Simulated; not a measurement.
Structures of HfBr: which is lowest?

Plane-wave DFT with scalar-relativistic PAW potentials, cutoff 420 eV, Γ-centred meshes chosen by cell and gap, Gaussian smearing with energies taken to zero width. Every cell was relaxed (cell and atoms) in a run of its own, within the symmetry of its start. Functional: PBE.

Relaxed structures (starts from databases or built by putting these elements on another compound's sites):
A. P2_13, 8 atoms in the computed cell, a = 5.621 Å; sites (symmetry × multiplicity) Hf .3. × 4, Br .3. × 4; start: built
B. P6_3/mmc, 4 atoms in the computed cell, a = 4.641 Å, c = 5.389 Å; sites (symmetry × multiplicity) Hf -3m. × 2, Br -6m2 × 2; start: built

**Question.** Rank them by energy. Could pressure change the order?

**Answer.**
```csv
structure,group,E − E(lowest) (meV/atom),V (Å³/atom),gap on mesh (eV)
A,P2_13,0.0,22.20,0.00
B,P6_3/mmc,423,25.14,0.00
```

A is lowest, 423 meV/atom under B. The lowest is also the densest of these, so pressure wouldn't bring one of the others in at first order. Other structures may lie lower than all of these, and vibrations aren't counted.

Spin-orbit coupling is left out, which matters for the bands of heavy elements.

Run times: of two timed runs behind this (PBE cell relaxation; inputs of 4 to 8 atoms), the shorter needed 3.5 min of wall time and the longer 9.1 min, on one thread of Arm Neoverse V2. Launch command: `dft run input.yaml --threads 1 --pin off --max-ram 2560MiB --backend cpu --events-out ev --progress --plain --runs-dir out`. The hosts were shared with other jobs. The program was a development build.
